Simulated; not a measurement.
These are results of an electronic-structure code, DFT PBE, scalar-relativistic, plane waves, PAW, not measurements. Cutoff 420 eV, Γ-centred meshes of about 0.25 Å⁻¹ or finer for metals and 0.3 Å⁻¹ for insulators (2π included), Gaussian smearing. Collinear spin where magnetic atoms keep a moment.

All energies are static (0 K, no zero-point motion).

Compare these two cells of Zr₂CrN₂, each relaxed at this level.

A. (no moments)

```
Zr Cr N
1.0
     3.20636    0.00000    0.00000
     0.00000    3.20636    0.00000
     0.00000    0.00000   11.90854
Zr Cr N
4 2 4
Direct
  0.00000 0.50000 0.89930
  0.00000 0.50000 0.29424
  0.50000 0.00000 0.70576
  0.50000 0.00000 0.10070
  0.00000 0.50000 0.54884
  0.50000 0.00000 0.45116
  0.00000 0.50000 0.71369
  0.00000 0.50000 0.09566
  0.50000 0.00000 0.90434
  0.50000 0.00000 0.28630
```

B. (ferromagnetic moments up to 1.8 μB)

```
Zr Cr N
1.0
    -1.61408    1.61408    6.10139
     1.61408   -1.61408    6.10139
     1.61408    1.61408   -6.10139
Zr Cr N
2 1 2
Direct
  0.65160 0.65160 0.00000
  0.34840 0.34840 0.00000
  0.00000 0.00000 0.00000
  0.16421 0.16421 0.00000
  0.83579 0.83579 0.00000
```

Task: Which is lower in energy, and by how much?

Result: A is lower, by 71 meV/atom. A has space group P4/nmm (No. 129), 12.2 Å³/atom and no gap on its mesh; B has space group I4/mmm (No. 139), 12.7 Å³/atom and no gap. Counting N atoms around Cr and Zr (those within 1.25 times the shortest such distance or 1.15 times the sum of covalent radii; a slash parts the counts of unlike sites), A has Zr 5/6, Cr 1 and B has Zr 5, Cr 2. Their magnetic states differ too. The denser one is the lower, and pressure would at first widen the difference. In A, Zr on its first site is surrounded by 6 N at 2.21–2.34 Å and 12 Zr at 3.21–3.30 Å; Cr has 1 N at 1.96 Å, 4 Cr at 2.55 Å and 5 Zr at 2.94–3.03 Å; around N on its first site lie 1 Cr at 1.96 Å and 5 Zr at 2.21–2.27 Å; 2 more sites not described. In B, Zr has 5 N at 2.25–2.29 Å and 4 Cr at 2.94 Å; around Cr lie 2 N at 2.00 Å and 8 Zr at 2.94 Å; around N lie 1 Cr at 2.00 Å and 5 Zr at 2.25–2.29 Å. Both come from trial cells of a structure search.

The magnetic state reached may not be the lowest. Trial moments fell under 0.15 μB along the way in P4/nmm; another start might hold them. With atoms moved at random, A came back. B had no clear such test and can be a saddle point. Some candidate types were left out of the draw beforehand, so a known form may be missing.

Wall time of the runs, where recorded: PBE cell relaxation (3 runs, 5 to 10 atoms), 28 s to 3.6 min each on one thread; PBE phonon run, 9.2 min on 3 threads. They ran on Intel Xeon 6975P-C (Granite Rapids). Launch command of the longest: `dft run input.yaml --threads 3 --pin off --max-ram 7680MiB --backend cpu --events-out ev --progress --plain --runs-dir out`. The times give a sense of scale, and aren't a controlled comparison. The hosts were shared with other jobs. The program was a development build.
